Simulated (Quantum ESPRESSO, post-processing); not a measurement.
# AlN(11-20): a series in the number of layers, part 2 of 3

Wanted: a table for AlN(11-20) against the number of layers, and what can be fitted to it.

Quantum ESPRESSO 7.5; plane-wave DFT, PBE, GBRV ultrasoft pseudopotentials.

So far. Step 11 (Electrostatic potential, 3 layers): The slope in the vacuum is 0.100 eV/Å for an applied 0.10 V/Å, as it should be.

## (12) Response between 0 and 0.1 V/A, ions free, 3 layers

The response with the ions free follows from the relaxed dipole.

This step gave:

- change of slope in the vacuum: 0.09997 eV/Å
- polarisability a cell: 11.82 Å³
- sheet polarisability 4πα/A: 5.452 Å

Table of change of the potential energy, second field less first by z:

z (Å), change of the potential energy, second field less first (eV) and a bar from the least value:
```
      0.0     -0.342 #######
      0.5     -0.634 
      1.0     -0.584 #
      1.5     -0.534 ##
      2.0     -0.484 ####
      2.5     -0.434 #####
      3.0     -0.384 ######
      3.5     -0.334 #######
      4.0     -0.284 ########
      4.5     -0.234 ##########
      5.0     -0.185 ###########
      5.5     -0.136 ############
      6.0     -0.088 #############
      6.5     -0.045 ##############
      7.0     -0.012 ###############
      7.5     -0.006 ###############
      8.0      0.006 ###############
      8.5     -0.014 ###############
      9.0     -0.031 ##############
      9.5     -0.004 ###############
     10.0      0.024 ################
     10.5      0.031 ################
     11.0     -0.017 ###############
     11.5      0.014 ###############
     12.0      0.006 ###############
     12.5      0.035 ################
     13.0      0.076 #################
     13.5      0.123 ##################
     14.0      0.172 ###################
     14.5      0.221 ####################
     15.0      0.271 ######################
     15.5      0.321 #######################
     16.0      0.371 ########################
     16.5      0.421 #########################
     17.0      0.471 ##########################
     17.5      0.521 ############################
     18.0      0.571 #############################
     18.5      0.621 ##############################
     19.0     -0.103 #############
```

## (13) Relaxing the ions, 4 layers

System of this step: AlN(11-20), 4 layers. The cell holds 16 atoms: 8 Al and 8 N. Its edges and angles: a = 5.424 Å, b = 5.023 Å, c = 20.707 Å, α = 90.0°, β = 90.0°, γ = 90.0°. It derives from AlN. Vacuum lies along c.

File m1.relax.in:

```
&control
  prefix = 'm1.relax'
  outdir = './out'
  pseudo_dir = './pseudo'
  nstep = 90
  forc_conv_thr = 6e-05
  calculation = 'relax'
  etot_conv_thr = 1e-07
/
&system
  ibrav = 0
  nat = 16
  ntyp = 2
  ecutwfc = 40
  ecutrho = 200
  occupations = 'fixed'
/
&electrons
  conv_thr = 1e-10
  mixing_beta = 0.4
  electron_maxstep = 120
/
&ions
/
ATOMIC_SPECIES
  Al  26.9815  al_pbe_v1.uspp.F.UPF
  N   14.0070  n_pbe_v1.2.uspp.F.UPF
CELL_PARAMETERS angstrom
  5.42440360500000 0.00000000000000 0.00000000000000
  0.00000000000000 5.02318495200000 0.00000000000000
  0.00000000000000 0.00000000000000 20.70709641263099
ATOMIC_POSITIONS crystal
  Al  0.333333333300 0.000000000000 0.386566803576
  Al  0.666666666700 0.500000000000 0.386566803576
  N   0.333333333300 0.382000000000 0.386566803576
  N   0.666666666700 0.882000000000 0.386566803576
  Al  0.833333333300 0.000000000000 0.462188934525
  Al  0.166666666700 0.500000000000 0.462188934525
  N   0.833333333300 0.382000000000 0.462188934525
  N   0.166666666700 0.882000000000 0.462188934525
  Al  0.333333333300 0.000000000000 0.537811065475
  Al  0.666666666700 0.500000000000 0.537811065475
  N   0.333333333300 0.382000000000 0.537811065475
  N   0.666666666700 0.882000000000 0.537811065475
  Al  0.833333333300 0.000000000000 0.613433196424
  Al  0.166666666700 0.500000000000 0.613433196424
  N   0.833333333300 0.382000000000 0.613433196424
  N   0.166666666700 0.882000000000 0.613433196424
K_POINTS automatic
  4 4 1 0 0 0
```

Launch:

```sh
OMP_NUM_THREADS=1 mpirun -n 4 pw.x -nk 1 -in m1.relax.in > m1.relax.out
```

It took 10 min on 4 MPI ranks of Arm Neoverse V1, shared host; peak memory 0.57 GiB; 41 min of CPU time.

Relaxation path:

```
step  energy less that of the first step (eV)  largest force (eV/Å)
   1                                   0.0000                2.4841
   2                                  -0.6171                1.9680
   3                                  -1.0856                1.3726
   4                                  -1.4323                0.6186
   5                                  -1.5004                0.3445
   6                                  -1.5389                0.2973
   7                                  -1.5679                0.2186
   8                                  -1.5805                0.1200
   9                                  -1.5855                0.0857
  10                                  -1.5874                0.0754
  11                                  -1.5886                0.0516
  12                                  -1.5890                0.0261
  13                                  -1.5891                0.0146
  14                                  -1.5891                0.0072
  15                                  -1.5891                0.0039
  16                                  -1.5891                0.0038
  17                                  -1.5891                0.0030
  18                                  -1.5891                0.0026
  19                                  -1.5891                0.0018
```

The atoms that moved most (Å):

```
atom      dx      dy      dz  length
Al14  -0.171   0.091  -0.207   0.284
Al13   0.171   0.091  -0.207   0.284
 Al1   0.171   0.091   0.207   0.284
 Al2  -0.171   0.091   0.207   0.284
 Al9   0.019  -0.018   0.064   0.069
Al10  -0.019  -0.018   0.064   0.069
 Al5   0.019  -0.018  -0.064   0.069
 Al6  -0.019  -0.018  -0.064   0.069
```

The relaxed structure:

```cif
data_structure
_symmetry_space_group_name_H-M 'P 1'
_symmetry_Int_Tables_number 1
_cell_length_a 5.4244
_cell_length_b 5.0232
_cell_length_c 20.7071
_cell_angle_alpha 90.000
_cell_angle_beta 90.000
_cell_angle_gamma 90.000
_cell_volume 564.22
loop_
_atom_site_label
_atom_site_type_symbol
_atom_site_fract_x
_atom_site_fract_y
_atom_site_fract_z
_atom_site_occupancy
Al1 Al 0.36486 0.01817 0.39657 1
Al2 Al 0.63514 0.51817 0.39657 1
N3 N 0.33273 0.37211 0.38704 1
N4 N 0.66727 0.87211 0.38704 1
Al5 Al 0.83689 0.99642 0.45910 1
Al6 Al 0.16311 0.49642 0.45910 1
N7 N 0.83209 0.37730 0.46208 1
N8 N 0.16791 0.87730 0.46208 1
Al9 Al 0.33689 0.99642 0.54090 1
Al10 Al 0.66311 0.49642 0.54090 1
N11 N 0.33209 0.37730 0.53792 1
N12 N 0.66791 0.87730 0.53792 1
Al13 Al 0.86486 0.01817 0.60343 1
Al14 Al 0.13514 0.51817 0.60343 1
N15 N 0.83273 0.37211 0.61296 1
N16 N 0.16727 0.87211 0.61296 1
```

The relaxation lowers the energy by 99 meV an atom.

Numbers from this step:

```
free energy                    : -2936.9211 eV
valence top, on the run's zero : -1.931 eV
```

## (14) Ground state, 4 layers

File m1.f0.in:

```
&control
  prefix = 'm1.f0'
  outdir = './out'
  pseudo_dir = './pseudo'
  calculation = 'scf'
  tprnfor = .true.
  tefield = .true.
  dipfield = .true.
/
&system
  ibrav = 0
  nat = 16
  ntyp = 2
  ecutwfc = 40
  ecutrho = 200
  occupations = 'fixed'
  edir = 3
  emaxpos = 0.97
  eopreg = 0.04
  eamp = 0.0
  nbnd = 36
/
&electrons
  conv_thr = 1e-09
  mixing_beta = 0.4
  electron_maxstep = 120
  mixing_mode = 'plain'
/
ATOMIC_SPECIES
  Al  26.9815  al_pbe_v1.uspp.F.UPF
  N   14.0070  n_pbe_v1.2.uspp.F.UPF
CELL_PARAMETERS angstrom
  5.42440360500000 0.00000000000000 0.00000000000000
  0.00000000000000 5.02318495200000 0.00000000000000
  0.00000000000000 0.00000000000000 20.70709641263099
ATOMIC_POSITIONS crystal
  Al  0.364855579500 0.018172253100 0.396574035000
  Al  0.635144420500 0.518172253100 0.396574035000
  N   0.332726327100 0.372105869000 0.387035561000
  N   0.667273672900 0.872105869000 0.387035561000
  Al  0.836888541700 -0.003577653300 0.459104361000
  Al  0.163111458300 0.496422346700 0.459104361000
  N   0.832093188300 0.377299531200 0.462075059000
  N   0.167906811700 0.877299531200 0.462075059000
  Al  0.336888541700 -0.003577653300 0.540895639000
  Al  0.663111458300 0.496422346700 0.540895639000
  N   0.332093188300 0.377299531200 0.537924941000
  N   0.667906811700 0.877299531200 0.537924941000
  Al  0.864855579500 0.018172253100 0.603425965000
  Al  0.135144420500 0.518172253100 0.603425965000
  N   0.832726327100 0.372105869000 0.612964439000
  N   0.167273672900 0.872105869000 0.612964439000
K_POINTS automatic
  4 4 1 0 0 0
```

Launch:

```sh
OMP_NUM_THREADS=1 mpirun -n 4 pw.x -nk 1 -in m1.f0.in > m1.f0.out
```

The job ended after 60 s (4 MPI ranks; peak memory 0.57 GiB).

This step gave:

| Property | Result |
| --- | --- |
| free energy | -2936.9210 eV |
| dipole along the normal | 0 e·Å |
| conduction bottom, on the run's zero | 0.8213 eV |
| gap by band count | 2.753 eV |

## (15) Self-consistent run, 4 layers: field 0.1 V/Å

m1.f1.in is the input of step 14 with these lines changed:

```diff
@@ -1,3 +1,3 @@
 &control
-  prefix = 'm1.f0'
+  prefix = 'm1.f1'
   outdir = './out'
@@ -19,3 +19,3 @@
   eopreg = 0.04
-  eamp = 0.0
+  eamp = 0.00194469
   nbnd = 36
@@ -27,2 +27,3 @@
   mixing_mode = 'plain'
+  startingpot = 'file'
 /
```

Launch:

```sh
cp -r out/m1.f0.save out/m1.f1.save
OMP_NUM_THREADS=1 mpirun -n 4 pw.x -nk 1 -in m1.f1.in > m1.f1.out
```

The job ended after 43 s (4 MPI ranks; peak memory 0.57 GiB).

Numbers from this step:

| Item | Value |
| --- | --- |
| free energy | -2936.9254 eV |
| dipole along the normal | 0.08805 e·Å |
| valence top, on the run's zero | -1.912 eV |
| conduction bottom, on the run's zero | 0.8311 eV |
| gap by band count | 2.743 eV |

## (16) Relaxing the ions, 4 layers: field 0.1 V/Å

m1.r1.in is the input of step 15 with these lines changed:

```diff
@@ -1,9 +1,11 @@
 &control
-  prefix = 'm1.f1'
+  prefix = 'm1.r1'
   outdir = './out'
   pseudo_dir = './pseudo'
-  calculation = 'scf'
-  tprnfor = .true.
+  nstep = 90
+  forc_conv_thr = 6e-05
+  calculation = 'relax'
   tefield = .true.
   dipfield = .true.
+  etot_conv_thr = 1e-07
 /
@@ -20,10 +22,9 @@
   eamp = 0.00194469
-  nbnd = 36
 /
 &electrons
-  conv_thr = 1e-09
+  conv_thr = 1e-10
   mixing_beta = 0.4
   electron_maxstep = 120
-  mixing_mode = 'plain'
-  startingpot = 'file'
+/
+&ions
 /
```

Launch:

```sh
OMP_NUM_THREADS=1 mpirun -n 4 pw.x -nk 1 -in m1.r1.in > m1.r1.out
```

Run time: 5.2 min. Hardware: 4 MPI ranks; peak memory 0.56 GiB; 21 min of CPU time.

No atom moved by 0.005 Å in the relaxation.

This step gave:

```
free energy                    : -2936.9259 eV
dipole along the normal        : 0.09877 e·Å
valence top, on the run's zero : -1.916 eV
```

## (17) Relaxation with pw.x, 5 layers

System of this step: AlN(11-20), 5 layers. The cell holds 20 atoms: 10 Al and 10 N. Cell: a = 5.424 Å, b = 5.023 Å, c = 22.273 Å, α = 90.0°, β = 90.0°, γ = 90.0°. It derives from AlN. Vacuum lies along c.

File m2.relax.in:

```
&control
  prefix = 'm2.relax'
  outdir = './out'
  pseudo_dir = './pseudo'
  nstep = 90
  forc_conv_thr = 6e-05
  calculation = 'relax'
  etot_conv_thr = 1e-07
/
&system
  ibrav = 0
  nat = 20
  ntyp = 2
  ecutwfc = 40
  ecutrho = 200
  occupations = 'fixed'
/
&electrons
  conv_thr = 1e-10
  mixing_beta = 0.4
  electron_maxstep = 120
/
&ions
/
ATOMIC_SPECIES
  Al  26.9815  al_pbe_v1.uspp.F.UPF
  N   14.0070  n_pbe_v1.2.uspp.F.UPF
CELL_PARAMETERS angstrom
  5.42440360500000 0.00000000000000 0.00000000000000
  0.00000000000000 5.02318495200000 0.00000000000000
  0.00000000000000 0.00000000000000 22.27301116913099
ATOMIC_POSITIONS crystal
  Al  0.333333333300 0.000000000000 0.359389038634
  Al  0.666666666700 0.500000000000 0.359389038634
  N   0.333333333300 0.382000000000 0.359389038634
  N   0.666666666700 0.882000000000 0.359389038634
  Al  0.833333333300 0.000000000000 0.429694519317
  Al  0.166666666700 0.500000000000 0.429694519317
  N   0.833333333300 0.382000000000 0.429694519317
  N   0.166666666700 0.882000000000 0.429694519317
  Al  0.333333333300 0.000000000000 0.500000000000
  Al  0.666666666700 0.500000000000 0.500000000000
  N   0.333333333300 0.382000000000 0.500000000000
  N   0.666666666700 0.882000000000 0.500000000000
  Al  0.833333333300 0.000000000000 0.570305480683
  Al  0.166666666700 0.500000000000 0.570305480683
  N   0.833333333300 0.382000000000 0.570305480683
  N   0.166666666700 0.882000000000 0.570305480683
  Al  0.333333333300 0.000000000000 0.640610961366
  Al  0.666666666700 0.500000000000 0.640610961366
  N   0.333333333300 0.382000000000 0.640610961366
  N   0.666666666700 0.882000000000 0.640610961366
K_POINTS automatic
  4 4 1 0 0 0
```

Launch:

```sh
OMP_NUM_THREADS=1 mpirun -n 4 pw.x -nk 1 -in m2.relax.in > m2.relax.out
```

Run time: 17 min. Hardware: 4 MPI ranks; peak memory 0.73 GiB; 68 min of CPU time.

Relaxation path:

```
step  energy less that of the first step (eV)  largest force (eV/Å)
   1                                   0.0000                2.5050
   2                                  -0.6293                1.9635
   3                                  -1.1039                1.3404
   4                                  -1.4373                0.5422
   5                                  -1.4897                0.3458
   6                                  -1.5171                0.2183
   7                                  -1.5319                0.1775
   8                                  -1.5431                0.1798
   9                                  -1.5509                0.1654
  10                                  -1.5549                0.0867
  11                                  -1.5562                0.0343
  12                                  -1.5565                0.0261
  13                                  -1.5567                0.0145
  14                                  -1.5568                0.0132
  15                                  -1.5568                0.0090
  16                                  -1.5568                0.0082
  17                                  -1.5568                0.0089
  18                                  -1.5568                0.0068
  19                                  -1.5568                0.0030
  20                                  -1.5568                0.0008
```

The atoms that moved most (Å):

```
atom      dx      dy      dz  length
Al17   0.169   0.093  -0.194   0.274
Al18  -0.169   0.093  -0.194   0.274
 Al1   0.169   0.093   0.194   0.274
 Al2  -0.169   0.093   0.194   0.274
 Al6  -0.011  -0.018  -0.046   0.051
Al14  -0.011  -0.018   0.046   0.051
Al13   0.011  -0.018   0.046   0.051
 Al5   0.011  -0.018  -0.046   0.051
```

The relaxation lowers the energy by 78 meV an atom.

Read from the output:

* free energy: -3672.9234 eV
* valence top, on the run's zero: -1.134 eV

## (18) SCF with pw.x, 5 layers

File m2.f0.in:

```
&control
  prefix = 'm2.f0'
  outdir = './out'
  pseudo_dir = './pseudo'
  calculation = 'scf'
  tprnfor = .true.
  tefield = .true.
  dipfield = .true.
/
&system
  ibrav = 0
  nat = 20
  ntyp = 2
  ecutwfc = 40
  ecutrho = 200
  occupations = 'fixed'
  edir = 3
  emaxpos = 0.97
  eopreg = 0.04
  eamp = 0.0
  nbnd = 44
/
&electrons
  conv_thr = 1e-09
  mixing_beta = 0.4
  electron_maxstep = 120
  mixing_mode = 'plain'
/
ATOMIC_SPECIES
  Al  26.9815  al_pbe_v1.uspp.F.UPF
  N   14.0070  n_pbe_v1.2.uspp.F.UPF
CELL_PARAMETERS angstrom
  5.42440360500000 0.00000000000000 0.00000000000000
  0.00000000000000 5.02318495200000 0.00000000000000
  0.00000000000000 0.00000000000000 22.27301116913099
ATOMIC_POSITIONS crystal
  Al  0.364428289000 0.018561056900 0.368102373000
  Al  0.635571711000 0.518561056900 0.368102373000
  N   0.332667818300 0.372792311700 0.359818797800
  N   0.667332181700 0.872792311700 0.359818797800
  Al  0.835351825600 -0.003583977000 0.427623459200
  Al  0.164648174400 0.496416023000 0.427623459200
  N   0.833394027600 0.377560825300 0.429210381800
  N   0.166605972400 0.877560825300 0.429210381800
  Al  0.335010733000 -0.001670251700 0.500000000000
  Al  0.664989267000 0.498329748300 0.500000000000
  N   0.329809053200 0.381009818100 0.500000000000
  N   0.670190946800 0.881009818100 0.500000000000
  Al  0.835351825600 -0.003583977000 0.572376540800
  Al  0.164648174400 0.496416023000 0.572376540800
  N   0.833394027600 0.377560825300 0.570789618200
  N   0.166605972400 0.877560825300 0.570789618200
  Al  0.364428289000 0.018561056900 0.631897627000
  Al  0.635571711000 0.518561056900 0.631897627000
  N   0.332667818300 0.372792311700 0.640181202200
  N   0.667332181700 0.872792311700 0.640181202200
K_POINTS automatic
  4 4 1 0 0 0
```

Launch:

```sh
OMP_NUM_THREADS=1 mpirun -n 4 pw.x -nk 1 -in m2.f0.in > m2.f0.out
```

Wall time 81 s (4 MPI ranks); peak memory 0.7 GiB; 5.4 min of CPU time.

Read from the output:

* free energy: -3672.9232 eV
* dipole along the normal: 0 e·Å
* conduction bottom, on the run's zero: 1.556 eV
* gap by band count: 2.689 eV

## (19) Self-consistent run, 5 layers: field 0.1 V/Å

m2.f1.in is the input of step 18 with these lines changed:

```diff
@@ -1,3 +1,3 @@
 &control
-  prefix = 'm2.f0'
+  prefix = 'm2.f1'
   outdir = './out'
@@ -19,3 +19,3 @@
   eopreg = 0.04
-  eamp = 0.0
+  eamp = 0.00194469
   nbnd = 44
@@ -27,2 +27,3 @@
   mixing_mode = 'plain'
+  startingpot = 'file'
 /
```

Launch:

```sh
cp -r out/m2.f0.save out/m2.f1.save
OMP_NUM_THREADS=1 mpirun -n 4 pw.x -nk 1 -in m2.f1.in > m2.f1.out
```

The job ended after 71 s (4 MPI ranks; peak memory 0.73 GiB).

Read from the output:

- free energy: -3672.9286 eV
- dipole along the normal: 0.1067 e·Å
- valence top, on the run's zero: -1.113 eV
- conduction bottom, on the run's zero: 1.561 eV
- gap by band count: 2.675 eV

## (20) Relaxing the ions, 5 layers: field 0.1 V/Å

m2.r1.in is the input of step 19 with these lines changed:

```diff
@@ -1,9 +1,11 @@
 &control
-  prefix = 'm2.f1'
+  prefix = 'm2.r1'
   outdir = './out'
   pseudo_dir = './pseudo'
-  calculation = 'scf'
-  tprnfor = .true.
+  nstep = 90
+  forc_conv_thr = 6e-05
+  calculation = 'relax'
   tefield = .true.
   dipfield = .true.
+  etot_conv_thr = 1e-07
 /
@@ -20,10 +22,9 @@
   eamp = 0.00194469
-  nbnd = 44
 /
 &electrons
-  conv_thr = 1e-09
+  conv_thr = 1e-10
   mixing_beta = 0.4
   electron_maxstep = 120
-  mixing_mode = 'plain'
-  startingpot = 'file'
+/
+&ions
 /
```

Launch:

```sh
OMP_NUM_THREADS=1 mpirun -n 4 pw.x -nk 1 -in m2.r1.in > m2.r1.out
```

The job ended after 8 min (4 MPI ranks; peak memory 0.7 GiB).

Hardly anything moved in the relaxation; the energy changed by under 0.2 meV an atom.

Read from the output:

```
free energy                    : -3672.9293 eV
dipole along the normal        : 0.1213 e·Å
valence top, on the run's zero : -1.118 eV
```

(Part 2 of 3 ends here.)

[Logs are printed without paths, hosts, clocks, repeated set-up lines and the standing remarks that a program may print on its own settings, such as how far it seeks lower states.]

[Hosts, paths, dates, database ids (printed as entryN), source tags and the programs' standing remarks are cut or masked in the printed files.]

[Maps of the electrostatic potential energy from the unnamed code leave out the sawtooth potential of an applied field or a dipole correction, so their vacuum need not be flat; planar profiles and work functions include it.]
